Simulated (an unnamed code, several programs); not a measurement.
SiGe, ordered on the diamond lattice (Pmma) with 4 atoms a cell, relaxed with r2SCAN in the unnamed code (plane waves, PAW): space group Pmma (No. 51), orthorhombic; a = 3.925 Å, b = 3.931 Å, c = 5.537 Å in the conventional setting, 21.36 Å³ an atom. Si has 2 Si at 2.37 Å and 2 Ge at 2.40 Å; Ge has 2 Si at 2.40 Å and 2 Ge at 2.44 Å. The cell was then scaled with its shape and fractional coordinates held, which makes it stiffer than a relaxed compression. The structure was generated, not taken from experiment, and needn't be the ground state; spin polarisation is off.

```csv
V (Å³/atom),E (meV/atom)
20.075,22.73
20.716,5.36
21.357,0.00
22.638,18.28
```

Question: Pass a cubic E = c₀ + c₁u + c₂u² + c₃u³, with u = V − 21.197 Å³, through these points.

Answer: c₀ = 0.31, c₁ = -3.984, c₂ = 13.016, c₃ = -1.1080 (meV and Å³).

Question: Where is the minimum, and what bulk modulus follows?

Answer: dE/du = 0 at u = +0.156, so V₀ = 21.35 Å³. B = V₀ d²E/dV² = 21.35 × (2c₂ + 6c₃u) = 21.35 × 24.994 = 534 meV/Å³, and 1 meV/Å³ is 0.16022 GPa: 86 GPa. A third-order Birch-Murnaghan fit to all five points gives 21.36 Å³ and 85 GPa.

Question: Predict the energy and the pressure at the withheld volume, 21.997 Å³.

Answer: With u = +0.800: E ≈ 4.89 meV and P = −dE/dV ≈ -2.36 GPa. The run gives 4.82 meV and, from its stress, -2.35 GPa.

Time and hardware: 5 of the runs behind this (r2SCAN single point; inputs of 4 atoms) took 1.8 to 2.1 s of wall time each (median 2 s), on 2 threads of AMD EPYC 9R45 (Zen 5). Launch command: `dft run input.yaml --threads 2 --pin off --max-ram 2764MiB --backend cpu --events-out ev --progress --plain --runs-dir out`. The hosts were shared with other jobs. The unnamed code was a development build.
